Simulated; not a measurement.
Method: DFT PBE, scalar-relativistic, plane waves, PAW. Settings: cutoff 420 eV, Γ-centred meshes spaced at most about 0.3 Å⁻¹, and about 0.25 Å⁻¹ or finer for metals (2π included), Gaussian smearing. Cells run with spin keep no moment; the others have no spin polarisation.

Energies over the elements count from the elements' standard structures at the same level (N₂ as a molecule), with no fitted energy shifts.

Temperature and zero-point effects are left out. Larger cells and other orderings weren't all tried, so the list isn't exhaustive. These runs have no spin–orbit coupling, which can matter for Ta.

A search for Ta3TiN4 gave 6 distinct relaxed structures. Coordination counts N atoms around Ta and Ti (those within 1.25 times the shortest such distance or 1.15 times the sum of covalent radii, 1.27 where that leaves under three). Cells relaxed within their symmetry can be saddle points.

Question: Which structure of Ta3TiN4 came out lowest?

Answer: The one with Ti and Ta ordered on tungsten carbide sites, space group P-6m2 (No. 187), reached from: Ti and Ta ordered on tungsten carbide sites. It has a = 2.943 Å, c = 11.383 Å, 10.7 Å³/atom, no gap on the mesh. Around Ti lie 6 N at 2.20 Å, 2 Ta at 2.79 Å and 6 Ti at 2.94 Å; around Ta on a site of symmetry -6m2 lie 6 N at 2.23 Å and 8 Ta at 2.90–2.94 Å; Ta on a site of symmetry 3m is surrounded by 6 N at 2.20–2.24 Å, 1 Ti at 2.79 Å and 7 Ta at 2.90–2.94 Å; N on its first site is surrounded by 6 Ta at 2.23–2.24 Å; 1 more site not described. Its energy over the elements is −1.20 eV/atom. It lies below the elements, which doesn't yet make it stable against other compounds or structures. An observed structure of this formula, if there is one, may be missing.

```cif
data_structure
_symmetry_space_group_name_H-M 'P 1'
_symmetry_Int_Tables_number 1
_cell_length_a 2.9427
_cell_length_b 2.9427
_cell_length_c 11.3826
_cell_angle_alpha 90.000
_cell_angle_beta 90.000
_cell_angle_gamma 120.000
_cell_volume 85.36
loop_
_atom_site_label
_atom_site_type_symbol
_atom_site_fract_x
_atom_site_fract_y
_atom_site_fract_z
_atom_site_occupancy
Ti1 Ti 0.00000 0.00000 0.50000 1
Ta1 Ta 0.00000 0.00000 0.00000 1
Ta2 Ta 0.00000 0.00000 0.25496 1
Ta3 Ta 0.00000 0.00000 0.74504 1
N1 N 0.66667 0.33333 0.87328 1
N2 N 0.66667 0.33333 0.12672 1
N3 N 0.66667 0.33333 0.37788 1
N4 N 0.66667 0.33333 0.62212 1
```

Question: How much higher is the P-3m1 structure with 10.7 Å³/atom and coordination Ta 6, Ti 6 (reached from: Ti and Ta ordered on nickel arsenide sites)?

Answer: 158 meV/atom. It has no gap on its mesh.

Question: How much higher is the Pm-3m structure with 10.5 Å³/atom and coordination Ta 6, Ti 6 (reached from: Ti and Ta ordered on rock salt sites)?

Answer: 122 meV/atom. It has no gap on its mesh.

Some candidate types were left out of the draw beforehand, so a known form may be missing.
